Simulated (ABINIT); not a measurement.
# WAu (P6_3/mmc) in ABINIT: single point with PBEsol

Aim: the single point of WAu with PBEsol.

Program: ABINIT 10.8.3 (patched build). These are calculated values, not measurements. Logs are shortened: lines on timing, memory, paths and dates and some standing lists are left out, and cuts for length are marked. The log counts tension as positive stress, the text compression.

## Step 1: The structure

Symmetry: P6_3/mmc, No. 194, hexagonal system. The conventional cell has a = 3.875 Å, b = 3.875 Å, c = 5.681 Å, α = 90.00°, β = 90.00°, γ = 120.00°. Around W (site symmetry -6m2) lie 6 Au at 2.65 Å. Around Au (site symmetry -3m) lie 6 W at 2.65 Å and 2 Au at 2.84 Å.

The cell was built by a generator and needn't be a form met in nature.

## Step 2: Single point, PBEsol

File run.abi:

```
pp_dirpath "./"
pseudos "W.upf, Au.upf"

acell 3.87467064 3.8746706439 5.68074564 Angstrom
rprim
     1.0000000000     0.0000000000     0.0000000000
    -0.4999999995     0.8660254041     0.0000000000
     0.0000000000     0.0000000000     1.0000000000
ntypat 2
znucl 74 79
natom 4
typat 1 1 2 2
xred
     0.6666666700     0.3333333300     0.2500000000
     0.3333333300     0.6666666700     0.7500000000
     0.0000000000     0.0000000000     0.0000000000
     0.0000000000     0.0000000000     0.5000000000

ecut 32.0

kptopt 1
ngkpt 6 6 4
nshiftk 1
shiftk 0.0 0.0 0.0

ixc -116133

nband 40
occopt 3
tsmear 0.00183747

nstep 100
tolvrs 1.0e-10

iomode 3
prtwf 0
prteig 0
prtebands 0
prtden 1
prtvha 1
prtvclmb 1
prtpot 1
prtelf 1
```

Potentials or basis: PseudoDojo NC SR PBEsol v0.4 stringent.

On the command line:

```bash
$ abinit run.abi > log 2>&1
```

run.abo:

```text
.Version 10.8.3 of ABINIT
 Symmetries : space group P6_3/m m c (#194); Bravais hP (primitive hexag.)
================================================================================
 Values of the parameters that define the memory need of the present run
     intxc =       0    ionmov =       0      iscf =       7    lmnmax =       8
     lnmax =       8     mgfft =      60  mpssoang =       4    mqgrid =    3001
     natom =       4  nloc_mem =       1    nspden =       1   nspinor =       1
    nsppol =       1      nsym =      24    n1xccc =    2501    ntypat =       2
    occopt =       3   xclevel =       2
       mpw =        4335          nfft =       96000          nkpt =          21
================================================================================
================================================================================

--------------------------------------------------------------------------------
------------- Echo of variables that govern the present computation ------------
--------------------------------------------------------------------------------
 -outvars: echo values of preprocessed input variables --------
            acell      7.3220663377E+00  7.3220663451E+00  1.0735053451E+01 Bohr
              amu      1.83850000E+02  1.96966540E+02
             ecut      3.20000000E+01 Hartree
              ixc     -116133
         kptrlatt        6    0    0      0    6    0      0    0    4
          kptrlen      4.29402138E+01
            natom           4
            nband          40
            ngfft          40      40      60
             nkpt          21
            nstep         100
             nsym          24
           ntypat           2
           occopt           3
        prtebands           0
           prteig           0
           prtelf           1
           prtpot           1
         prtvclmb           1
           prtvha           1
            prtwf           0
            rprim      1.0000000000E+00  0.0000000000E+00  0.0000000000E+00
                      -4.9999999950E-01  8.6602540410E-01  0.0000000000E+00
                       0.0000000000E+00  0.0000000000E+00  1.0000000000E+00
          spgroup         194
           tolvrs      1.00000000E-10
           tsmear      1.83747000E-03 Hartree
            typat      1  1  2  2
           xangst      1.9373353200E+00  1.1185210700E+00  1.4201864100E+00
                      -8.4422410620E-12  2.2370421401E+00  4.2605592300E+00
                       2.5093533251E-16 -3.1045196137E-16  0.0000000000E+00
                       2.5093533251E-16 -3.1045196137E-16  2.8403728200E+00
            xcart      3.6610331688E+00  2.1136984884E+00  2.6837633626E+00
                      -1.5953523496E-11  4.2273969769E+00  8.0512900879E+00
                       4.7419905377E-16 -5.8666918225E-16  0.0000000000E+00
                       4.7419905377E-16 -5.8666918225E-16  5.3675267253E+00
             xred      6.6666666667E-01  3.3333333333E-01  2.5000000000E-01
                       3.3333333333E-01  6.6666666667E-01  7.5000000000E-01
                       1.8503717077E-17 -9.2518585385E-17  0.0000000000E+00
                       1.8503717077E-17 -9.2518585385E-17  5.0000000000E-01
            znucl       74.00000   79.00000

================================================================================

 chkinp: Checking input parameters for consistency.

================================================================================
== DATASET  1 ==================================================================

--- !DatasetInfo
iteration_state: {dtset: 1, }
dimensions: {natom: 4, nkpt: 21, mband: 40, nsppol: 1, nspinor: 1, nspden: 1, mpw: 4335, }
cutoff_energies: {ecut:  32.0, pawecutdg:  -1.0, }
electrons: {nelect:   6.60000000E+01, charge:   0.00000000E+00, occopt:   3.00000000E+00, tsmear:   1.83747000E-03, }
meta: {optdriver: 0, ionmov: 0, optcell: 0, iscf: 7, paral_kgb: 0, }
...

 Real(R)+Recip(G) space primitive vectors, cartesian coordinates (Bohr,Bohr^-1):
 R(1)=  7.3220663  0.0000000  0.0000000  G(1)=  0.1365735  0.0788507  0.0000000
 R(2)= -3.6610332  6.3410955  0.0000000  G(2)=  0.0000000  0.1577015  0.0000000
 R(3)=  0.0000000  0.0000000 10.7350535  G(3)=  0.0000000  0.0000000  0.0931528
 Unit cell volume ucvol=  4.9842769E+02 bohr^3
 Angles (23,13,12)=  9.00000000E+01  9.00000000E+01  1.20000000E+02 degrees

 getcut: wavevector=  0.0000  0.0000  0.0000  ngfft=  40  40  60
         ecut(hartree)=     32.000   => boxcut(ratio)=   2.14529

--- Pseudopotential description ------------------------------------------------
- pspini: atom type   1  psp file is ./W.upf
12 -116133 3 -1 1396                          pspcod,pspxc,lmax,lloc,mmax
     nproj     2     2     2     2

- pspini: atom type   2  psp file is ./Au.upf
12 -116133 3 -1 1340                          pspcod,pspxc,lmax,lloc,mmax
     nproj     2     2     2     1

   5.77275037E+03                                ecore*ucvol(ha*bohr**3)
--------------------------------------------------------------------------------

================================================================================

--- !BeginCycle
iteration_state: {dtset: 1, }
solver: {iscf: 7, nstep: 100, nline: 4, wfoptalg: 0, }
tolerances: {tolvrs: 1.00E-10, }
...

     iter   Etot(hartree)      deltaE(h)  residm     vres2
 ETOT  1  -445.55300698567    -4.456E+02 2.442E-01 1.954E+03
 ETOT  2  -445.33380679790     2.192E-01 4.709E-02 4.817E+03
 ETOT  3  -446.24664813998    -9.128E-01 3.370E-02 1.698E+02
 ETOT  4  -446.28057621017    -3.393E-02 1.219E-02 5.532E+00
 ETOT  5  -446.28142154904    -8.453E-04 3.208E-03 1.221E+00
 ETOT  6  -446.28165205588    -2.305E-04 2.121E-03 5.535E-02
 ETOT  7  -446.28166207316    -1.002E-05 4.743E-04 2.242E-03
 ETOT  8  -446.28166251355    -4.404E-07 4.202E-04 8.832E-06
 ETOT  9  -446.28166251548    -1.932E-09 8.815E-05 8.017E-07
 ETOT 10  -446.28166251563    -1.540E-10 9.946E-05 2.859E-10
 ETOT 11  -446.28166251564    -1.990E-12 1.664E-05 3.152E-12

 At SCF step   11       vres2   =  3.15E-12 < tolvrs=  1.00E-10 =>converged.

 Compute ELF
--------------------------------------------------------------------------------

 Compute kinetic energy density

 Compute gradient of the electron density
 Electron Localization Function (ELF) [min:0;max:1]
)     Maximum=    8.4235E-01  at reduced coord.    0.4000    0.6000    0.8000
)     Minimum=    4.9641E-04  at reduced coord.    0.0000    0.0000    0.0000
   Integrated=    1.6320E+02

--------------------------------------------------------------------------------
 End of ELF section

 Cartesian components of stress tensor (hartree/bohr^3)
  sigma(1 1)= -1.40335162E-04  sigma(3 2)=  0.00000000E+00
  sigma(2 2)= -1.40335226E-04  sigma(3 1)=  0.00000000E+00
  sigma(3 3)= -1.17528911E-04  sigma(2 1)=  8.71766201E-14

--- !ResultsGS
iteration_state: {dtset: 1, }
comment   : Summary of ground state results
lattice_vectors:
- [  7.3220663,   0.0000000,   0.0000000, ]
- [ -3.6610332,   6.3410955,   0.0000000, ]
- [  0.0000000,   0.0000000,  10.7350535, ]
lattice_lengths: [   7.32207,    7.32207,   10.73505, ]
lattice_angles: [ 90.000,  90.000, 120.000, ] # degrees, (23, 13, 12)
lattice_volume:   4.9842769E+02
convergence: {deltae: -1.990E-12, res2:  3.152E-12, residm:  1.664E-05, diffor: null, }
etotal    :  -4.46281663E+02
entropy   :   0.00000000E+00
fermie    :   5.25339413E-01
cartesian_stress_tensor: # hartree/bohr^3
- [ -1.40335162E-04,   8.71766201E-14,   0.00000000E+00, ]
- [  8.71766201E-14,  -1.40335226E-04,   0.00000000E+00, ]
- [  0.00000000E+00,   0.00000000E+00,  -1.17528911E-04, ]
pressure_GPa:   3.9051E+00
xred      :
- [  6.6667E-01,   3.3333E-01,   2.5000E-01,  W]
- [  3.3333E-01,   6.6667E-01,   7.5000E-01,  W]
- [  1.8504E-17,  -9.2519E-17,   0.0000E+00, Au]
- [  1.8504E-17,  -9.2519E-17,   5.0000E-01, Au]
cartesian_forces: # hartree/bohr
- [  9.41424381E-27,  -3.80472133E-26,  -0.00000000E+00, ]
- [ -2.82427314E-26,   2.71765810E-26,  -0.00000000E+00, ]
- [  9.41424381E-27,   5.43531619E-27,  -0.00000000E+00, ]
- [  9.41424381E-27,   5.43531619E-27,  -0.00000000E+00, ]
force_length_stats: {min:   1.08706324E-26, max:   3.91946225E-26, mean:   2.50326274E-26, }
...

 Integrated electronic density in atomic spheres:
 ------------------------------------------------
 Atom  Sphere_radius  Integrated_density
    1        2.00000         10.09686828
    2        2.00000         10.09686828
    3        2.00000         15.57194000
    4        2.00000         15.57194000
================================================================================

 ----iterations are completed or convergence reached----

 Mean square residual over all n,k,spin=   56.982E-09; max=  16.635E-06
 reduced coordinates (array xred) for    4 atoms
       0.666666666667      0.333333333333      0.250000000000
       0.333333333333      0.666666666667      0.750000000000
       0.000000000000     -0.000000000000      0.000000000000
       0.000000000000     -0.000000000000      0.500000000000
 rms dE/dt=  1.3786E-25; max dE/dt=  2.7573E-25; dE/dt below (all hartree)
    1       0.000000000000      0.000000000000      0.000000000000
    2       0.000000000000     -0.000000000000      0.000000000000
    3       0.000000000000      0.000000000000      0.000000000000
    4       0.000000000000      0.000000000000      0.000000000000

 cartesian coordinates (angstrom) at end:
    1      1.93733531999578     1.11852107004597     1.42018641000000
    2     -0.00000000000844     2.23704214009194     4.26055923000000
    3      0.00000000000000    -0.00000000000000     0.00000000000000
    4      0.00000000000000    -0.00000000000000     2.84037282000000

 cartesian forces (hartree/bohr) at end:
    1      0.00000000000000    -0.00000000000000    -0.00000000000000
    2     -0.00000000000000     0.00000000000000    -0.00000000000000
    3      0.00000000000000     0.00000000000000    -0.00000000000000
    4      0.00000000000000     0.00000000000000    -0.00000000000000
 frms,max,avg= 1.6605165E-26 3.8047213E-26   0.000E+00  0.000E+00  0.000E+00 h/b

 cartesian forces (eV/Angstrom) at end:
    1      0.00000000000000    -0.00000000000000    -0.00000000000000
    2     -0.00000000000000     0.00000000000000    -0.00000000000000
    3      0.00000000000000     0.00000000000000    -0.00000000000000
    4      0.00000000000000     0.00000000000000    -0.00000000000000
 frms,max,avg= 8.5387193E-25 1.9564664E-24   0.000E+00  0.000E+00  0.000E+00 e/A
 length scales=  7.322066337696  7.322066345066 10.735053450545 bohr
              =  3.874670640000  3.874670643900  5.680745640000 angstroms
 Fermi (or HOMO) energy (hartree) =   0.52534   Average Vxc (hartree)=  -0.48488
 Eigenvalues (hartree) for nkpt=  21  k points:
 kpt#   1, nband= 40, wtk=  0.00694, kpt=  0.0000  0.0000  0.0000 (reduced coord)
  -3.40439   -3.40417   -2.21975   -2.21965   -1.61684   -1.61453   -1.61453   -1.61400
  -1.61400   -1.61178   -0.90306   -0.90304   -0.90304   -0.90183   -0.90183   -0.89962
   0.16864    0.25750    0.26809    0.26809    0.28055    0.28055    0.31463    0.31912
   0.31912    0.35280    0.36160    0.36160    0.45510    0.45510    0.49801    0.52710
   0.52710    0.55513    0.58255    0.58255    0.58474    0.60343    0.60343    0.84570
      occupation numbers for kpt#   1
   2.00000    2.00000    2.00000    2.00000    2.00000    2.00000    2.00000    2.00000
   2.00000    2.00000    2.00000    2.00000    2.00000    2.00000    2.00000    2.00000
   2.00000    2.00000    2.00000    2.00000    2.00000    2.00000    2.00000    2.00000
   2.00000    2.00000    2.00000    2.00000    2.00000    2.00000    2.00000    0.55383
   0.55383    0.00000    0.00000    0.00000    0.00000    0.00000    0.00000    0.00000
 prteigrs : prtvol=0 or 1, do not print more k-points.

--- !EnergyTerms
iteration_state     : {dtset: 1, }
comment             : Components of total free energy in Hartree
kinetic             :  1.25052552705349E+02
hartree             :  8.41941278751937E+01
xc                  : -8.30271549555434E+01
Ewald energy        : -3.09988709898498E+02
psp_core            :  1.15819214682688E+01
local_psp           : -3.04215695220186E+02
non_local_psp       :  3.01229649590209E+01
internal            : -4.46279993066395E+02
'-kT*entropy'       : -1.66944924119902E-03
total_energy        : -4.46281662515636E+02
total_energy_eV     : -1.21439426932115E+04
band_energy         : -4.05025058190847E+01
...

 Cartesian components of stress tensor (hartree/bohr^3)
  sigma(1 1)= -1.40335162E-04  sigma(3 2)=  0.00000000E+00
  sigma(2 2)= -1.40335226E-04  sigma(3 1)=  0.00000000E+00
  sigma(3 3)= -1.17528911E-04  sigma(2 1)=  8.71766201E-14

-Cartesian components of stress tensor (GPa)         [Pressure=  3.9051E+00 GPa]
- sigma(1 1)= -4.12880302E+00  sigma(3 2)=  0.00000000E+00
- sigma(2 2)= -4.12880488E+00  sigma(3 1)=  0.00000000E+00
- sigma(3 3)= -3.45781994E+00  sigma(2 1)=  2.56482471E-09

== END DATASET(S) ==============================================================
================================================================================

 -outvars: echo values of variables after computation  --------
            acell      7.3220663377E+00  7.3220663451E+00  1.0735053451E+01 Bohr
           etotal     -4.4628166252E+02
            fcart      9.4142438123E-27 -3.8047213342E-26 -0.0000000000E+00
                      -2.8242731437E-26  2.7176580959E-26 -0.0000000000E+00
                       9.4142438123E-27  5.4353161918E-27 -0.0000000000E+00
                       9.4142438123E-27  5.4353161918E-27 -0.0000000000E+00
            rprim      1.0000000000E+00  0.0000000000E+00  0.0000000000E+00
                      -4.9999999950E-01  8.6602540410E-01  0.0000000000E+00
                       0.0000000000E+00  0.0000000000E+00  1.0000000000E+00
           strten     -1.4033516221E-04 -1.4033522553E-04 -1.1752891086E-04
                       0.0000000000E+00  0.0000000000E+00  8.7176620101E-14
           xangst      1.9373353200E+00  1.1185210700E+00  1.4201864100E+00
                      -8.4422410620E-12  2.2370421401E+00  4.2605592300E+00
                       2.5093533251E-16 -3.1045196137E-16  0.0000000000E+00
                       2.5093533251E-16 -3.1045196137E-16  2.8403728200E+00
             xred      6.6666666667E-01  3.3333333333E-01  2.5000000000E-01
                       3.3333333333E-01  6.6666666667E-01  7.5000000000E-01
                       1.8503717077E-17 -9.2518585385E-17  0.0000000000E+00
                       1.8503717077E-17 -9.2518585385E-17  5.0000000000E-01
 Calculation completed.
```

Wall time 2.7 min (1 thread of Intel Xeon Platinum 8488C (Sapphire Rapids), shared host); peak memory 0.13 GiB.

Results:

* Free energy: -12143.9427 eV
* Pressure: 3.9 GPa
* Band gap on the k mesh: none (metal or under the smearing width)
* Valence electrons inside the program's atomic spheres: W 10.10; Au 15.57

Caveat: the cutoff is short for stress, so the pressure is rough.
